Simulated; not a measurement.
# CsH: modes and screening against the lattice constant

All numbers below come from an electronic-structure code, DFT PBEsol, scalar-relativistic, plane waves, PAW. Cutoff 420 eV, 8×8×8 k-points (Γ-centred), fixed occupations. No spin polarisation. Phonons by linear response, acoustic sum rule imposed.

The cell is fixed (symmetry leaves no force on the atoms) and stands under 0.3 GPa:
```
Cs H
1.0
     0.00000    3.10220    3.10220
     3.10220    0.00000    3.10220
     3.10220    3.10220    0.00000
Cs H
1 1
Cartesian
  0.0000 0.0000 0.0000
  3.1022 3.1022 3.1022
```

The cell is the ideal cubic rocksalt prototype. Spin–orbit coupling is left out, which matters for heavy elements.

Task: How do the optical zone-centre modes (counted from the lowest optical one, degenerate ones once; i marks imaginary ones; without the LO field) and the screening change over a = 6.204 and 6.317 Å?

Result:
```tsv
a (Å)	6.204	6.317
pressure (GPa)	0.3	-0.3
gap on the mesh (eV)	2.03	2.11
ε∞	3.35	3.23
ε0	9.4	10.2
mode 1 (cm⁻¹)	419	379
```

Of two timed runs behind this (PBEsol phonon), the shorter needed 49 s of wall time and the longer 52 s, on one thread (processor not recorded). Launch command: `dft run input.yaml --threads 1 --pin off --max-ram 1228MiB --backend cpu --events-out ev --progress --plain --runs-dir out`. The program was a development build.
